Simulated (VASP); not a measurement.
# BP: convergence, response to an epitaxial strain

BP, F-43m (no. 216), 8 atoms in the cell. PBEsol, relaxations at fixed in-plane lattice; PAW potentials P, B (PBE set). VASP 6.6.1.

Wanted: D ln c / d ln a, c relaxed at each in-plane lattice within 0.03 d ln c / d ln a; biaxial modulus within 3 %.

The series start from Cutoff ENCUT (eV): 450; k mesh: 4 × 4 × 4; EDIFFG: -0.002; Largest in-plane strain: 0.02. Each series keeps the choices made before it, and each single choice may use up half of a tolerance. Times cover all steps of a run.

## Cutoff ENCUT (eV)

| Cutoff ENCUT (eV) | D ln c / d ln a, c relaxed at each in-plane lattice (d ln c / d ln a) | Biaxial modulus (GPa) |
|---|---|---|
| 300 | -0.474 | 391.6 |
| 350 | -0.469 | 390 |
| 400 | -0.467 | 389.4 |
| 450 | -0.468 | 389.2 |
| 500 | -0.469 | 389.3 |
| 550 | -0.469 | 389.5 |
| 600 (reference) | -0.468 | 389.5 |

Chosen: 300, the loosest value from which every tighter one stays within half of the tolerance.

## k mesh

| k mesh | D ln c / d ln a, c relaxed at each in-plane lattice (d ln c / d ln a) | Biaxial modulus (GPa) | Time (s) |
|---|---|---|---|
| 2 × 2 × 2 | -0.535 | 370.2 | 80 |
| 3 × 3 × 3 | -0.481 | 389.6 | 83 |
| 4 × 4 × 4 | -0.474 | 391.6 | 102 |
| 5 × 5 × 5 | -0.473 | 392.4 | 116 |
| 7 × 7 × 7 (reference) | -0.474 | 392.8 | 186 |

Chosen: 3 × 3 × 3.

## EDIFFG

| EDIFFG | D ln c / d ln a, c relaxed at each in-plane lattice (d ln c / d ln a) | Biaxial modulus (GPa) | Time (s) |
|---|---|---|---|
| -0.05 | -0.517 | 387 | 70 |
| -0.02 | -0.463 | 391.2 | 74 |
| -0.01 | -0.463 | 391.2 | 73 |
| -0.005 | -0.479 | 389.7 | 82 |
| -0.002 | -0.481 | 389.6 | 83 |
| -0.0005 (reference) | -0.479 | 389.8 | 103 |

Chosen: -0.005.

## Largest in-plane strain

| Largest in-plane strain | D ln c / d ln a, c relaxed at each in-plane lattice (d ln c / d ln a) | Biaxial modulus (GPa) |
|---|---|---|
| 0.03 | -0.480 | 391.4 |
| 0.02 | -0.479 | 389.7 |
| 0.01 | -0.464 | 390.7 |
| 0.005 (reference) | -0.465 | 390.8 |

Chosen: 0.03.

## All choices together

| Input | D ln c / d ln a, c relaxed at each in-plane lattice (d ln c / d ln a) | Biaxial modulus (GPa) | Time (s) |
|---|---|---|---|
| only the atoms relax, so c stays (naive) | 0.000 | 427.4 | 92 |
| chosen settings | -0.480 | 391.4 | 83 |
| reference settings throughout | -0.466 | 389.3 | 260 |

The tolerance is met.

## The input

INCAR.step1:
```
PREC = Accurate
ENCUT = 300
EDIFF = 1E-8
ISMEAR = 0
SIGMA = 0.05
LREAL = False
LASPH = True
NELM = 100
ALGO = Normal
LWAVE = False
LCHARG = False
GGA = PS
IBRION = 2
NSW = 60
ISIF = 3
EDIFFG = -0.002
POTIM = 0.5
KPAR = 4
```

INCAR.step2, as INCAR.step1 but for:
```
- EDIFFG = -0.002
+ EDIFFG = -0.005
+ LATTICE_CONSTRAINTS = .FALSE. .FALSE. .TRUE.
```

KPOINTS:
```
Automatic mesh
0
Gamma
  3 3 3
  0 0 0
```

POSCAR.step1:
```
BP
1.0
    4.5380000000      0.0000000000      0.0000000000
    0.0000000000      4.5380000000      0.0000000000
    0.0000000000      0.0000000000      4.5380000000
P B
4 4
Direct
    0.2500000000      0.2500000000      0.2500000000
    0.2500000000      0.7500000000      0.7500000000
    0.7500000000      0.2500000000      0.7500000000
    0.7500000000      0.7500000000      0.2500000000
    0.0000000000      0.0000000000      0.0000000000
    0.0000000000      0.5000000000      0.5000000000
    0.5000000000      0.0000000000      0.5000000000
    0.5000000000      0.5000000000      0.0000000000
```

POSCAR.step2:
```
BP
1.0
    4.5139747203      0.0000000000      0.0000000000
    0.0000000000      4.5139747203      0.0000000000
    0.0000000000      0.0000000000      4.5139747203
P B
4 4
Direct
    0.2500000000      0.2500000000      0.2500000000
    0.2500000000      0.7500000000      0.7500000000
    0.7500000000      0.2500000000      0.7500000000
    0.7500000000      0.7500000000      0.2500000000
    0.0000000000      0.0000000000      0.0000000000
    0.0000000000      0.5000000000      0.5000000000
    0.5000000000      0.0000000000      0.5000000000
    0.5000000000      0.5000000000      0.0000000000
```

POSCAR.step4:
```
BP
1.0
    4.3785554787      0.0000000000      0.0000000000
    0.0000000000      4.3785554787      0.0000000000
    0.0000000000      0.0000000000      4.5139747203
P B
4 4
Direct
    0.2500000000      0.2500000000      0.2500000000
    0.2500000000      0.7500000000      0.7500000000
    0.7500000000      0.2500000000      0.7500000000
    0.7500000000      0.7500000000      0.2500000000
    0.0000000000      0.0000000000      0.0000000000
    0.0000000000      0.5000000000      0.5000000000
    0.5000000000      0.0000000000      0.5000000000
    0.5000000000      0.5000000000      0.0000000000
```

POSCAR.step6:
```
BP
1.0
    4.4462650995      0.0000000000      0.0000000000
    0.0000000000      4.4462650995      0.0000000000
    0.0000000000      0.0000000000      4.5139747203
P B
4 4
Direct
    0.2500000000      0.2500000000      0.2500000000
    0.2500000000      0.7500000000      0.7500000000
    0.7500000000      0.2500000000      0.7500000000
    0.7500000000      0.7500000000      0.2500000000
    0.0000000000      0.0000000000      0.0000000000
    0.0000000000      0.5000000000      0.5000000000
    0.5000000000      0.0000000000      0.5000000000
    0.5000000000      0.5000000000      0.0000000000
```

POSCAR.step8:
```
BP
1.0
    4.5816843411      0.0000000000      0.0000000000
    0.0000000000      4.5816843411      0.0000000000
    0.0000000000      0.0000000000      4.5139747203
P B
4 4
Direct
    0.2500000000      0.2500000000      0.2500000000
    0.2500000000      0.7500000000      0.7500000000
    0.7500000000      0.2500000000      0.7500000000
    0.7500000000      0.7500000000      0.2500000000
    0.0000000000      0.0000000000      0.0000000000
    0.0000000000      0.5000000000      0.5000000000
    0.5000000000      0.0000000000      0.5000000000
    0.5000000000      0.5000000000      0.0000000000
```

POSCAR.step10:
```
BP
1.0
    4.6493939619      0.0000000000      0.0000000000
    0.0000000000      4.6493939619      0.0000000000
    0.0000000000      0.0000000000      4.5139747203
P B
4 4
Direct
    0.2500000000      0.2500000000      0.2500000000
    0.2500000000      0.7500000000      0.7500000000
    0.7500000000      0.2500000000      0.7500000000
    0.7500000000      0.7500000000      0.2500000000
    0.0000000000      0.0000000000      0.0000000000
    0.0000000000      0.5000000000      0.5000000000
    0.5000000000      0.0000000000      0.5000000000
    0.5000000000      0.5000000000      0.0000000000
```

Commands (each step's output is kept before the next begins):
```
cat potpaw_PBE.64/P/POTCAR potpaw_PBE.64/B/POTCAR > POTCAR
cp INCAR.step1 INCAR
cp POSCAR.step1 POSCAR
mpirun -np 4 vasp_std > vasp.out
# POSCAR: the relaxed cell with a and b scaled by 1
cp INCAR.step2 INCAR
cp POSCAR.step2 POSCAR
mpirun -np 4 vasp_std > vasp.out
cp CONTCAR POSCAR
mpirun -np 4 vasp_std > vasp.out
# POSCAR: the relaxed cell with a and b scaled by 0.97
cp POSCAR.step4 POSCAR
mpirun -np 4 vasp_std > vasp.out
cp CONTCAR POSCAR
mpirun -np 4 vasp_std > vasp.out
# POSCAR: the relaxed cell with a and b scaled by 0.985
cp POSCAR.step6 POSCAR
mpirun -np 4 vasp_std > vasp.out
cp CONTCAR POSCAR
mpirun -np 4 vasp_std > vasp.out
# POSCAR: the relaxed cell with a and b scaled by 1.015
cp POSCAR.step8 POSCAR
mpirun -np 4 vasp_std > vasp.out
cp CONTCAR POSCAR
mpirun -np 4 vasp_std > vasp.out
# POSCAR: the relaxed cell with a and b scaled by 1.03
cp POSCAR.step10 POSCAR
mpirun -np 4 vasp_std > vasp.out
cp CONTCAR POSCAR
mpirun -np 4 vasp_std > vasp.out
```

The chosen input took VASP 6.6.1 83 s on 4 cores (AMD EPYC 9R14 (Zen 4)), a shared host.

## An input that fails: the whole cell relaxes, so the strain is gone

It runs to its end, but against the unchanged starting input it is off by 0.468 d ln c / d ln a in the D ln c / d ln a, c relaxed at each in-plane lattice, 100 % in the biaxial modulus.

Changes against the starting input:
```
(steps 2 and 3 and 4 and 5 and 6 and 7 and 8 and 9 and 10 and 11)
- LATTICE_CONSTRAINTS = .FALSE. .FALSE. .TRUE.
```
